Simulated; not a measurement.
Computed with an electronic-structure code, DFT PBE, scalar-relativistic, plane waves, PAW. Settings: cutoff 420 eV, Γ-centred meshes spaced at most about 0.3 Å⁻¹, and about 0.25 Å⁻¹ or finer for metals (2π included), Gaussian smearing. No spin polarisation in the final relaxations.

Temperature and zero-point effects are left out.

Two forms of Cu3Sn2 were relaxed alike.

A.

```yaml
crystal:
  lattice:
    - [3.27051, 0.00000, 0.00000]
    - [-1.63526, 2.83235, 0.00000]
    - [0.00000, 0.00000, 19.66230]
  atoms:
    - { symbol: Cu, position: [0.33333, 0.66667, 0.39825] }
    - { symbol: Cu, position: [0.33333, 0.66667, 0.60175] }
    - { symbol: Cu, position: [0.66667, 0.33333, 0.10747] }
    - { symbol: Cu, position: [0.66667, 0.33333, 0.31524] }
    - { symbol: Cu, position: [0.66667, 0.33333, 0.68476] }
    - { symbol: Cu, position: [0.66667, 0.33333, 0.89253] }
    - { symbol: Sn, position: [0.33333, 0.66667, 0.00000] }
    - { symbol: Sn, position: [0.33333, 0.66667, 0.21268] }
    - { symbol: Sn, position: [0.33333, 0.66667, 0.78732] }
    - { symbol: Sn, position: [0.66667, 0.33333, 0.50000] }
```

B.

```yaml
crystal:
  lattice:
    - [-1.56670, 1.56670, 9.17137]
    - [1.56670, -1.56670, 9.17137]
    - [1.56670, 1.56670, -9.17137]
  atoms:
    - { symbol: Cu, position: [0.06948, 0.06948, 0.00000] }
    - { symbol: Cu, position: [0.50000, 0.50000, 0.00000] }
    - { symbol: Cu, position: [0.93052, 0.93052, 0.00000] }
    - { symbol: Sn, position: [0.66682, 0.66682, 0.00000] }
    - { symbol: Sn, position: [0.33318, 0.33318, 0.00000] }
```

Question: Which is lower in energy, and by how much?

Answer: B is lower, by 168 meV/atom. A has space group P-6m2 (No. 187), 18.2 Å³/atom and no gap on its mesh; B has space group I4/mmm (No. 139), 18.0 Å³/atom and no gap. Counting all near atoms (those within 1.25 times the shortest distance at each site; a plus sign parts nearer from farther groups; a slash parts the counts of unlike sites), A has Cu 3+3/6+6, Sn 6+6 and B has Cu 5+4+4/8+6, Sn 9. Even the lower one lies +0.08 eV/atom against the reference forms of the elements (uncorrected), so neither is stable at this level. In A, Cu on its first site is surrounded by 3 Cu at 2.50 Å and 3 Sn at 2.75 Å; Cu on its second site has 6 Sn at 2.80–2.83 Å and 6 Cu at 3.27 Å; Sn on a site of symmetry -6m2 has 6 Cu at 2.83 Å and 6 Sn at 3.27 Å; 3 more sites not described. In B, Cu on a site of symmetry 4mm is surrounded by 5 Cu at 2.55–2.56 Å, 4 Sn at 2.85 Å and 4 Cu at 3.13 Å; Cu on a site of symmetry 4/mmm has 8 Cu at 2.56 Å, 2 Sn at 3.06 Å and 4 Cu at 3.13 Å; Sn is surrounded by 4 Cu at 2.85 Å, 1 Cu at 3.06 Å and 4 Sn at 3.13 Å. Both come from invented guesses.

Cells relaxed within their symmetry can be saddle points.

Timing: of two of the runs behind this (PBE cell relaxation; inputs of 5 to 10 atoms), the shorter took 19 min of wall time and the longer 29 min, on one thread of Intel Xeon at 2.5 GHz (Skylake/Cascade Lake). Launch command: `dft run input.yaml --threads 1 --pin off --max-ram 2560MiB --backend cpu --events-out ev --progress --plain --runs-dir out`. The hosts were shared with other jobs. The program was a development build.
